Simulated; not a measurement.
The calculation used DFT PBE, scalar-relativistic, plane waves, PAW. All cells share a 420 eV cutoff and Γ-centred k meshes spaced at most about 0.3 Å⁻¹ (about 0.25 or finer for metals, 2π included). No spin polarisation in the final relaxations.

These are static total energies at zero pressure.

Two forms of Si3Ru were relaxed alike.

A.

```
CELL_PARAMETERS angstrom
4.26463 0.00000 0.00000
0.00000 4.26463 0.00000
0.00000 0.00000 3.04207
ATOMIC_POSITIONS crystal
Si 0.00000 0.00000 0.50000
Si 0.00000 0.50000 0.00000
Si 0.50000 0.00000 0.00000
Ru 0.50000 0.50000 0.50000
```

B.

```
CELL_PARAMETERS angstrom
0.00000 3.01013 3.01013
3.01013 0.00000 3.01013
3.01013 3.01013 0.00000
ATOMIC_POSITIONS crystal
Si 0.25000 0.25000 0.25000
Si 0.75000 0.75000 0.75000
Si 0.50000 0.50000 0.50000
Ru 0.00000 0.00000 0.00000
```

Question: Which arrangement of the elements on these sites is preferred, and by what margin?

Answer: B is lower, by 98 meV/atom. The two share one framework of sites and differ in which element sits where. A has Si and Ru ordered on bcc sites, space group P4/mmm (No. 123), 13.8 Å³/atom and no gap on its mesh; B has the BiF3 (D0_3) type, space group Fm-3m (No. 225), 13.6 Å³/atom and no gap. Counting Si atoms around Ru (those within 1.25 times the shortest such distance or 1.15 times the sum of covalent radii; a plus sign parts nearer from farther groups), A has Ru 8+4 and B has Ru 8+6. Even the lower one lies +0.16 eV/atom against the reference forms of the elements (uncorrected), so neither is stable at this level. In A, around Si on a site of symmetry 4/mmm lie 8 Si at 2.62 Å, 4 Ru at 3.02 Å and 2 Si at 3.04 Å; around Si on a site of symmetry mmm lie 4 Ru at 2.62 Å, 4 Si at 2.62 Å and 6 Si at 3.02–3.04 Å; Ru is surrounded by 8 Si at 2.62 Å, 4 Si at 3.02 Å and 2 Ru at 3.04 Å. In B, around Si on a site of symmetry -43m lie 4 Ru at 2.61 Å, 4 Si at 2.61 Å and 6 Si at 3.01 Å; Si on a site of symmetry m-3m is surrounded by 8 Si at 2.61 Å and 6 Ru at 3.01 Å; Ru has 8 Si at 2.61 Å and 6 Si at 3.01 Å. Both come from invented guesses. A third cell relaxed alike, in P4/mmm, lies 162 meV/atom below the lower of the two.

Cells relaxed within their symmetry can be saddle points.

Cost: 3 of the runs behind this (PBE cell relaxation; inputs of 4 atoms) took 19 to 84 s of wall time each, on one thread of Intel Xeon Platinum 8259CL (Skylake/Cascade Lake). Launch command: `dft run input.yaml --threads 1 --pin off --max-ram 2560MiB --backend cpu --events-out ev --progress --plain --runs-dir out`. The hosts were shared, so the times are rough. The program was a development build.
